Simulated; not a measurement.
Polymorphs and borrowed structures of CdSiN₂

CdSiN₂ was placed in 9 structures, borrowed from other compounds or built from prototypes, and relaxed with PBEsol and then r2SCAN+rVV10 in a plane-wave code, symmetry kept. Energies are static, from a final single point; gaps are the least over its mesh and special points. Computed values alone, no measurements; non-magnetic cells, some hypothetical.

| start | ends in | volume (Å³/atom) | energy, r2SCAN+rVV10 (meV/atom) | gap, r2SCAN+rVV10 (eV) | shaken (PBEsol) |
| --- | --- | --- | --- | --- | --- |
| ordering on zincblende (c) | P-4m2 | 12.20 | 405 | metal | falls 66 meV |
| ordering on wurtzite (c) | P3m1 | 11.98 | 420 | metal | returns (8 atoms) |
| ordering on zincblende (d) | R3m | 12.02 | 419 | metal | returns (8 atoms) |
| ordering on wurtzite | Pmc2_1 | 11.77 | 0 | 1.54 | returns (8 atoms) |
| ordering on zincblende (b) | Pmn2_1 | 11.80 | 150 | 0.70 | returns (8 atoms) |
| ordering on wurtzite (d) | P3m1 | 12.89 | 720 | metal | returns (8 atoms) |
| ordering on wurtzite (b) | Pmn2_1 | 11.76 | 198 | 0.69 | returns (8 atoms) |
| ordering on zincblende | P-4m2 | 11.68 | 100 | 1.52 | returns (8 atoms) |
| ordering on zincblende (e) | R3m | 12.42 | 722 | metal | returns (8 atoms) |

Energies count from the lowest cell; the last column tells what a randomly displaced small cell does when relaxed without symmetry, which tests only the distortions that fit it.

Of the symmetric cells the lowest is the one started from ordering on wurtzite, which ends in Pmc2_1 (No. 26), 100 meV an atom below the next (ordering on zincblende). Other structures, not tried here, could lie lower.

The cells shaken are PBEsol's, whose volumes can differ from those tabled by ten per cent. The falls are PBEsol's, in meV an atom on the shaken cell's own mesh; a cell that falls isn't a minimum, and its place in the table may change once it distorts.

The cells in order of energy (the first three):
- ordering on wurtzite: Pmc2_1, 11.77 Å³ an atom. Cd is surrounded by 4 N at 2.23–2.27 Å; Si is surrounded by 4 N at 1.73–1.79 Å; N is surrounded by 2 Si at 1.79 Å and 2 Cd at 2.23–2.27 Å; N is surrounded by 2 Si at 1.73 Å and 2 Cd at 2.25 Å.
- ordering on zincblende: P-4m2, 11.68 Å³ an atom. Around Cd lie 4 N at 2.22 Å; around N lie 2 Si at 1.77 Å and 2 Cd at 2.22 Å; around Si lie 4 N at 1.77 Å.
- ordering on zincblende (b): Pmn2_1, 11.80 Å³ an atom. Cd is surrounded by 4 N at 2.19–2.42 Å; N is surrounded by 1 Si at 1.66 Å and 3 Cd at 2.19–2.22 Å; Si is surrounded by 4 N at 1.66–1.83 Å; N is surrounded by 3 Si at 1.79–1.83 Å and 1 Cd at 2.42 Å.

The lowest symmetric cell:
```yaml
crystal:
  lattice:
    - [3.01416, 0.00000, 0.00000]
    - [0.00000, 5.93740, 0.00000]
    - [0.00000, 0.00000, 5.26205]
  atoms:
    - { symbol: Cd, position: [0.00000, 0.33470, 0.00282] }
    - { symbol: Si, position: [0.50000, 0.85354, 0.99937] }
    - { symbol: Si, position: [0.50000, 0.14646, 0.49937] }
    - { symbol: Cd, position: [0.00000, 0.66530, 0.50282] }
    - { symbol: N, position: [0.00000, 0.29449, 0.57314] }
    - { symbol: N, position: [0.50000, 0.90082, 0.67467] }
    - { symbol: N, position: [0.50000, 0.09918, 0.17467] }
    - { symbol: N, position: [0.00000, 0.70551, 0.07314] }
```

The runs are scalar-relativistic, without spin-orbit coupling.

Wall times with 4 to 8 atoms in the input: r2SCAN+rVV10 single point (9 runs), 14 to 52 s each; PBEsol relaxation (18 runs), 23 s to 3.4 min each; r2SCAN+rVV10 relaxation (9 runs), 28 s to 2.9 min each. They ran on 2 to 4 threads of various Arm Neoverse and Intel Xeon processors. Launch command of the longest: `dft run input.yaml --threads 4 --pin off --max-ram 4608MiB --backend cpu --events-out ev --progress --plain --runs-dir out`. Each time covers all that its run computed. The hosts were shared, and the program was a development build.
